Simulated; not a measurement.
Free-standing sheet of LaSCl, relaxed with PBE+D3(BJ):

```
CELL_PARAMETERS angstrom
4.32971 0.00000 0.00000
-2.16486 3.74964 0.00000
0.00000 0.00000 32.00000
ATOMIC_POSITIONS crystal
La 0.00000 0.00000 0.50471
S 0.33333 0.66667 0.54158
Cl 0.66667 0.33333 0.45371
```

All runs: unnamed code, plane waves and PAW. First level: PBE+D3(BJ), scalar-relativistic. Cutoff 420 eV; k points 6×6×1 on the computed 3-atom cell (Γ-centred); Gaussian smearing, width 0.02 eV; no spin polarisation. No periodic images along c.

| Item | Value |
| --- | --- |
| Band gap on the sampled k points | 3.52 eV |
| Least direct gap | 3.61 eV |
| Ionisation potential from the Kohn-Sham band edge | 7.17 eV (top face), 6.50 eV (bottom face) |
| Electron affinity from the Kohn-Sham band edge | 3.65 eV (top face), 2.98 eV (bottom face) |

(1) What does PBE+D3(BJ) with spin-orbit coupling give at the same atoms (6×6×1 mesh, 420 eV)?

Empty f levels come out too low without a Hubbard U and can form the conduction band's edge or flat bands above it. The sheet is a generated trial structure of the 1T type, which may not exist.

Answers

(1) Band gap on the sampled k points 3.51 eV; least direct gap 3.58 eV; ionisation potential from the Kohn-Sham band edge 7.17 eV (top face), 6.50 eV (bottom face); electron affinity from the Kohn-Sham band edge 3.65 eV (top face), 2.98 eV (bottom face).

Wall time of the runs with 3 atoms in the input: PBE+D3(BJ) single point, 26 s; PBE+D3(BJ) single point with spin-orbit coupling, 83 s. They ran on 2 threads of Arm Neoverse V2. Launch command: `dft run input.yaml --threads 2 --pin off --max-ram 5632MiB --backend cpu --events-out ev --progress --plain --runs-dir out`. Each time covers all that its run computed. The hosts were shared, and the program was a development build.
